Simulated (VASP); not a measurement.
# Si2HC2 in VASP: a series of runs

The runs below take Si2HC2 through single point, with PBEsol, r2SCAN.

Program: VASP 6.6.1. These are calculated values, not measurements. Logs are shortened: lines on timing, memory, paths and dates and some standing lists are left out, and cuts for length are marked.

## Step 1: Starting point

The cell holds a slab with vacuum, 10 atoms: a = 3.080 Å, b = 3.080 Å, c = 23.790 Å, α = 90.00°, β = 90.00°, γ = 120.00°.

## Step 2: Single point, PBEsol

INCAR

```
SYSTEM = Si2HC2
PREC     = Accurate       ! precision mode
ENCUT    = 450            ! plane-wave cutoff, eV
EDIFF    = 1E-7           ! SCF threshold, eV
ISMEAR   = 0              ! smearing method
SIGMA    = 0.05           ! smearing width, eV
LREAL    = .False.        ! projectors in reciprocal space
LASPH    = .True.         ! aspherical terms in the spheres
NELM     = 100            ! most SCF steps
ALGO     = Normal         ! electronic algorithm
ISIF     = 2              ! what is computed and relaxed
LWAVE    = .False.        ! write WAVECAR
LCHARG   = .True.         ! write CHGCAR
GGA      = PS             ! functional
LELF     = .True.         ! ELF
LVHAR    = .True.       
LVACPOTAV= .True.
```

KPOINTS

```
regular mesh
0
Gamma
  8 8 1
  0 0 0
```

POSCAR

```
Si2HC2
1.0
    3.0800000000      0.0000000000      0.0000000000
   -1.5400000000      2.6673580000      0.0000000000
    0.0000000000      0.0000000000     23.7900000000
C Si H
4 4 2
Direct
    1.0000000000      1.0000000000      0.3207920000
    0.3333330000      0.6666670000      0.4250820000
    0.6666670000      0.3333330000      0.5313270000
    0.3333330000      0.6666670000      0.6370710000
    0.3333330000      0.6666670000      0.3457160000
    0.6666670000      0.3333330000      0.4517000000
    0.3333330000      0.6666670000      0.5576380000
    0.0000000000      0.0000000000      0.6629990000
    0.0000000000      0.0000000000      0.7233675872
    0.0000000000      0.0000000000      0.2741110000
```

Potentials or basis: VASP PAW PBE potentials, release 64 (C, Si, H).

The run is started by

```bash
$ cat potpaw_PBE.64/C/POTCAR potpaw_PBE.64/Si/POTCAR potpaw_PBE.64/H/POTCAR > POTCAR
$ mpirun -np 1 vasp_std > vasp.out
```

OUTCAR:

```text
SYSTEM = Si2HC2
   PREC = Accurate
   ENCUT = 450
   EDIFF = 1E-7
   ISMEAR = 0
   LREAL = .False.
   LASPH = .True.
   NELM = 100
   ISIF = 2
   GGA = PS

 ion  position               nearest neighbor table
   1  0.000  0.000  0.321-  10 1.11   5 1.87   5 1.87   5 1.87
   2  0.333  0.667  0.425-   6 1.89   6 1.89   6 1.89   5 1.89
   3  0.667  0.333  0.531-   7 1.89   7 1.89   7 1.89   6 1.89
   4  0.333  0.667  0.637-   8 1.88   8 1.88   8 1.88   7 1.89
   5  0.333  0.667  0.346-   1 1.87   1 1.87   1 1.87   2 1.89   6 3.09   6 3.09   6 3.09
   6  0.667  0.333  0.452-   2 1.89   2 1.89   2 1.89   3 1.89   7 3.08   7 3.08   7 3.08   5 3.09
                             5 3.09   5 3.09
   7  0.333  0.667  0.558-   3 1.89   3 1.89   3 1.89   4 1.89   8 3.07   8 3.07   8 3.07   6 3.08
                             6 3.08   6 3.08
   8  0.000  0.000  0.663-   9 1.44   4 1.88   4 1.88   4 1.88   7 3.07   7 3.07   7 3.07
   9  0.000  0.000  0.723-   8 1.44
  10  0.000  0.000  0.274-   1 1.11

  LATTYP: Found a hexagonal cell.
 ALAT       =     3.0800000000
 C/A-ratio  =     7.7240259740

  Lattice vectors:

 A1 = (   3.0800000000,   0.0000000000,   0.0000000000)
 A2 = (  -1.5400000000,   2.6673580000,   0.0000000000)
 A3 = (   0.0000000000,   0.0000000000,  23.7900000000)

Analysis of symmetry for initial positions (statically):
=====================================================================
 Subroutine PRICEL returns:
 Original cell was already a primitive cell.

 Routine SETGRP: Setting up the symmetry group for a
 hexagonal supercell.

 Subroutine GETGRP returns: Found  6 space group operations
 (whereof  6 operations were pure point group operations)
 out of a pool of 24 trial point group operations.

The static configuration has the point symmetry C_3v.

Analysis of symmetry for dynamics (positions and initial velocities):
=====================================================================
 Subroutine PRICEL returns:
 Original cell was already a primitive cell.

 Routine SETGRP: Setting up the symmetry group for a
 hexagonal supercell.

 Subroutine GETGRP returns: Found  6 space group operations
 (whereof  6 operations were pure point group operations)
 out of a pool of 24 trial point group operations.

The dynamic configuration has the point symmetry C_3v.

 Subroutine INISYM returns: Found  6 space group operations
 (whereof  6 operations are pure point group operations),
 and found     1 'primitive' translations

----------------------------------------------------------------------------------------

                                     Primitive cell

  volume of cell :     195.4459

  direct lattice vectors                    reciprocal lattice vectors
     3.080000000  0.000000000  0.000000000     0.324675325  0.187451403  0.000000000
    -1.540000000  2.667358000  0.000000000     0.000000000  0.374902806  0.000000000
     0.000000000  0.000000000 23.790000000     0.000000000  0.000000000  0.042034468

  length of vectors
     3.080000000  3.079999789 23.790000000     0.374902781  0.374902806  0.042034468

  position of ions in fractional coordinates (direct lattice)
     0.000000000  0.000000000  0.320792000
     0.333333000  0.666667000  0.425082000
     0.666667000  0.333333000  0.531327000
     0.333333000  0.666667000  0.637071000
     0.333333000  0.666667000  0.345716000
     0.666667000  0.333333000  0.451700000
     0.333333000  0.666667000  0.557638000
     0.000000000  0.000000000  0.662999000
     0.000000000  0.000000000  0.723367587
     0.000000000  0.000000000  0.274111000

  ion indices of the primitive-cell ions
   primitive index   ion index
                 1           1
                 2           2
                 3           3
                 4           4
                 5           5
                 6           6
                 7           7
                 8           8
                 9           9
                10          10

----------------------------------------------------------------------------------------

 KPOINTS: regular mesh

Automatic generation of k-mesh.
 Grid dimensions read from file:
 generate k-points for:    8    8    1

 Generating k-lattice:

  Cartesian coordinates                     Fractional coordinates (reciprocal lattice)
     0.040584416  0.023431425  0.000000000     0.125000000 -0.000000000  0.000000000
     0.000000000  0.046862851  0.000000000     0.000000000  0.125000000  0.000000000
     0.000000000  0.000000000  0.042034468     0.000000000  0.000000000  1.000000000

  Length of vectors
     0.046862848  0.046862851  0.042034468

  Shift w.r.t. Gamma in fractional coordinates (k-lattice)
     0.000000000  0.000000000  0.000000000

 Subroutine IBZKPT returns following result:
 ===========================================

 Found     10 irreducible k-points:

 Following reciprocal coordinates:
            Coordinates               Weight
  0.000000  0.000000  0.000000      1.000000
  0.125000  0.000000  0.000000      6.000000
  0.250000  0.000000  0.000000      6.000000
  0.375000  0.000000  0.000000      6.000000
  0.500000  0.000000  0.000000      3.000000
  0.125000  0.125000  0.000000      6.000000
  0.250000  0.125000  0.000000     12.000000
  0.375000  0.125000  0.000000     12.000000
  0.250000  0.250000  0.000000      6.000000
  0.375000  0.250000  0.000000      6.000000
   k-points           NKPTS =     10   k-points in BZ     NKDIM =     10   number of bands    NBANDS=     23
   number of dos      NEDOS =    301   number of ions     NIONS =     10
   total plane-waves  NPLWV =  96768
   dimension x,y,z NGX =    24 NGY =   24 NGZ =  168
   dimension x,y,z NGXF=    48 NGYF=   48 NGZF=  336
   ions per type =               4   4   2
   NGX,Y,Z   is equivalent  to a cutoff of  12.95, 12.95, 11.74 a.u.
   NGXF,Y,Z  is equivalent  to a cutoff of  25.91, 25.91, 23.48 a.u.
 SYSTEM =  Si2HC2
   PREC   = accura    normal or accurate (medium, high low for compatibility)
   ISTART =      0    job   : 0-new  1-cont  2-samecut
   ICHARG =      2    charge: 1-file 2-atom 10-const
   ISPIN  =      1    spin polarized calculation?
   LNONCOLLINEAR =      F non collinear calculations
   LSORBIT =      F    spin-orbit coupling
   LASPH  =      T    aspherical Exc in radial PAW
   ENCUT  =  450.0 eV  33.07 Ry    5.75 a.u.   5.33  5.33 41.15*2*pi/ulx,y,z
   NELM   =    100;   NELMIN=  2; NELMDL= -5     # of ELM steps
   EDIFF  = 0.1E-06   stopping-criterion for ELM
   LREAL  =      F    real-space projection
   EDIFFG = 0.1E-05   stopping-criterion for IOM
   NSW    =      0    number of steps for IOM
   IBRION =     -1    ionic relax: 0-MD 1-quasi-New 2-CG
   NFREE  =      0    steps in history (QN), initial steepest desc. (CG)
   ISIF   =      2    stress and relaxation
   ISYM   =      2    0-nonsym 1-usesym 2-fastsym
   POTIM  = 0.5000    time-step for ionic-motion
   TEBEG  =    0.0;   TEEND  =   0.0 temperature during run
   PSTRESS=    0.0 pullay stress
   NELECT =      34.0000    total number of electrons
   NUPDOWN=      -1.0000    fix difference up-down
   EMIN   =  10.00;   EMAX   =-10.00  energy-range for DOS
   EFERMI =   0.00;   METHOD = LEGACY
   ISMEAR =     0;   SIGMA  =   0.05  broadening in eV -4-tet -1-fermi 0-gaus
   EFERMI_NEDOS =   21; number of points for ismear=-14 and -15
   IALGO  =     38    algorithm
   IMIX   =      4    mixing-type and parameters
     AMIX     =   0.40;   BMIX     =  1.00
     AMIX_MAG =   1.60;   BMIX_MAG =  1.00
  volume/ion in A,a.u.               =      19.54       131.89
  Fermi-wavevector in a.u.,A,eV,Ry     =   0.913887  1.726995 11.363433  0.835189
  Thomas-Fermi vector in A             =   2.038450
   LORBIT       =      0    0 simple, 1 ext, 2 COOP (PROOUT), +10 PAW based schemes
   GGA     = PS    functional components
   LHFCALC =     F    Hartree Fock is set to
   AEXX    =    0.0000 exact exchange contribution
   IVDW    =     0    specifies the selected vdW correction
   LEPSILON=     F    determine dielectric tensor
   LRPA    =     F    only Hartree local field effects (RPA)
 non-spin polarized calculation
 Gauss-broadening in eV      SIGMA  =   0.05
  energy-cutoff  :      450.00
  volume of cell :      195.45
 maximum number of plane-waves:      4283
 NGX is ok and might be reduce to    24
   NGX = 11   NGY = 11   NGZ = 83

 number of electron      34.0000001 magnetization

 Free energy of the ion-electron system (eV)
  ---------------------------------------------------
  ext. energy  EPLUGINS =         0.00000000
  ---------------------------------------------------
  free energy    TOTEN  =       -70.16542368 eV

  energy without entropy =      -70.16542368  energy(sigma->0) =      -70.16542368

 E-fermi :   0.9583     XC(G=0):  -5.8360

 val. band max:        0.7334299479   @ k =   0.0000   0.0000   0.0000
 cond. band min:       3.1418005174   @ k =   0.5000   0.0000   0.0000
 fundamental gap:      2.4083705695
 Fermi energy:         0.9583080551

 k-point     1 :       0.0000    0.0000    0.0000
  band No.  band energies     occupation
      1     -14.4605      2.00000
      2     -13.8282      2.00000
      3     -12.8557      2.00000
      4     -11.7113      2.00000
      5      -7.5233      2.00000
      6      -6.1995      2.00000
[... 15 lines left out ...]
     22       6.3560      0.00000
     23       6.8130      0.00000

 k-point     2 :       0.1250    0.0000    0.0000
  band No.  band energies     occupation
      1     -14.1910      2.00000
      2     -13.5646      2.00000
      3     -12.6046      2.00000
      4     -11.4742      2.00000
      5      -7.2952      2.00000
      6      -6.0202      2.00000
[... 15 lines left out ...]
     22       6.5383      0.00000
     23       7.0182      0.00000
[... 180 lines left out ...]
     22       7.3819      0.00000
     23       7.5630      0.00000

 k-point    10 :       0.3750    0.2500    0.0000
  band No.  band energies     occupation
      1     -10.4663      2.00000
      2     -10.2747      2.00000
      3      -9.9520      2.00000
      4      -9.7700      2.00000
      5      -6.9126      2.00000
      6      -6.7791      2.00000
[... 15 lines left out ...]
     22       6.9163      0.00000
     23       7.6222      0.00000

------------------------ aborting loop because EDIFF is reached ----------------------------------------

  FORCE on cell =-STRESS in cart. coord.  units (eV):
  Direction    XX          YY          ZZ          XY          YZ          ZX
  --------------------------------------------------------------------------------------
  -------------------------------------------------------------------------------------
  Total        0.5081625      0.5081624      1.6691698      0.0000000      0.0000000      0.0000000
  in kB        4.1656877      4.1656870     13.6831041      0.0000000      0.0000000      0.0000000
  external PRESSURE =       7.3381596 kB  Pullay stress =       0.0000000 kB

 VOLUME and BASIS-vectors are now :
 -----------------------------------------------------------------------------
  energy-cutoff  :      450.00
  volume of cell :      195.45
      direct lattice vectors                 reciprocal lattice vectors
     3.080000000  0.000000000  0.000000000     0.324675325  0.187451403  0.000000000
    -1.540000000  2.667358000  0.000000000     0.000000000  0.374902806  0.000000000
     0.000000000  0.000000000 23.790000000     0.000000000  0.000000000  0.042034468

 POSITION                                       TOTAL-FORCE (eV/Angst)
 -----------------------------------------------------------------------------------
      0.00000      0.00000      7.63164        -0.000000      0.000000     -0.009908
     -0.00000      1.77824     10.11270        -0.000000     -0.000000     -0.012344
      1.54000      0.88912     12.64027        -0.000000     -0.000000     -0.007609
     -0.00000      1.77824     15.15592         0.000000      0.000000     -0.035736
     -0.00000      1.77824      8.22458         0.000000     -0.000000      0.013116
      1.54000      0.88912     10.74594        -0.000000      0.000000      0.009648
     -0.00000      1.77824     13.26621        -0.000000      0.000000      0.017235
      0.00000      0.00000     15.77275        -0.000000     -0.000000     -1.293304
      0.00000      0.00000     17.20891        -0.000000     -0.000000      1.315502
      0.00000      0.00000      6.52110        -0.000000     -0.000000      0.003399
 -----------------------------------------------------------------------------------
    total drift:                                0.000480     -0.000277     -0.000505

  FREE ENERGIE OF THE ION-ELECTRON SYSTEM (eV)
  ---------------------------------------------------
  free  energy   TOTEN  =       -70.1654236782 eV

  energy  without entropy=      -70.1654236782  energy(sigma->0) =      -70.16542368
```

Wall time 92 s (1 thread of AMD EPYC 7R13 (Zen 3), shared host); peak memory 0.27 GiB.

Results:

| Quantity | Value |
| --- | --- |
| Free energy | -70.1654 eV |
| Largest force | 1.316 eV/Å |
| Band gap on the k mesh | 2.41 eV, indirect (least direct gap 3.62 eV) |

Forces on the atoms (eV/Å):
```
C    0.000  0.000 -0.010
C    0.000  0.000 -0.012
C    0.000  0.000 -0.008
C    0.000  0.000 -0.036
Si   0.000  0.000  0.013
Si   0.000  0.000  0.010
Si   0.000  0.000  0.017
Si   0.000  0.000 -1.293
H    0.000  0.000  1.316
H    0.000  0.000  0.003
```

Caveat: the cutoff is under 1.25 times the usual one of these potentials, so pressure, stress and relaxed cells hold a basis-set (Pulay) error; the PAW data sets were made with another functional, which shifts forces and pressure a little. PBEsol gaps usually lie below the measured ones, often by a third to a half.

## Step 3: Single point, r2SCAN

INCAR

```
SYSTEM = Si2HC2
  PREC = Accurate
  ENCUT = 450
  EDIFF = 1E-7
  ISMEAR = 0
  SIGMA = 0.05
  LREAL = .False.
  LASPH = .True.
  NELM = 80
  ALGO = Normal
  ISIF = 2
  LWAVE = .False.
  LCHARG = .False.
  METAGGA = R2SCAN
  LMIXTAU = .True.
  NBANDS = 28
```

KPOINTS

```
Automatic mesh
0
Gamma
  8 8 1
  0 0 0
```

POSCAR

```
Si2HC2
1.0
    3.0800000000      0.0000000000      0.0000000000
   -1.5400000000      2.6673580000      0.0000000000
    0.0000000000      0.0000000000     23.7900000000
C Si H
4 4 2
Direct
    0.0000000000      0.0000000000      0.3211910000
    0.3333330000      0.6666670000      0.4251480000
    0.6666670000      0.3333330000      0.5313090000
    0.3333330000      0.6666670000      0.6369440000
    0.3333330000      0.6666670000      0.3458510000
    0.6666670000      0.3333330000      0.4517340000
    0.3333330000      0.6666670000      0.5575760000
    1.0000000000      0.0000000000      0.6627630000
    0.0000000000      0.0000000000      0.7224245872
    0.0000000000      0.0000000000      0.2748610000
```

Potentials or basis: VASP PAW PBE potentials, release 64 (C, Si, H).

The run is started by

```bash
$ cat potpaw_PBE.64/C/POTCAR potpaw_PBE.64/Si/POTCAR potpaw_PBE.64/H/POTCAR > POTCAR
$ mpirun -np 1 vasp_std > vasp.out
```

Wall time 5.1 min (1 thread of Intel Xeon 6975P-C (Granite Rapids), shared host); peak memory 0.35 GiB.

The run converged. Its results:

```yaml
Free_energy: -84.2136 eV
Largest_force: 1.416 eV/Å
Band_gap_on_the_k_mesh: 2.94 eV, indirect (least direct gap 4.23 eV)
```

Forces on the atoms (eV/Å):
```
C    0.000  0.000 -0.001
C    0.000  0.000 -0.002
C    0.000  0.000 -0.007
C    0.000  0.000 -0.039
Si   0.000  0.000  0.005
Si   0.000  0.000  0.005
Si   0.000  0.000  0.013
Si   0.000  0.000 -1.385
H    0.000  0.000  1.416
H    0.000  0.000 -0.005
```

Levels at points of the mesh, in eV from the valence-band top:
```csv
k point,band 14,band 15,band 16,band 17,band 18,band 19,band 20,band 21
"(0.00, 0.00, 0.00)",-0.34,-0.34,0.00,0.00,4.25,5.34,5.82,5.93
"(0.50, 0.00, 0.00)",-2.50,-1.92,-1.91,-1.29,2.94,3.07,4.82,5.52
```

Caveat: the cutoff is under 1.25 times the usual one of these potentials, so pressure, stress and relaxed cells hold a basis-set (Pulay) error; the PAW data sets were made with another functional, which shifts forces and pressure a little.

(Part 1 of 2 ends here.)
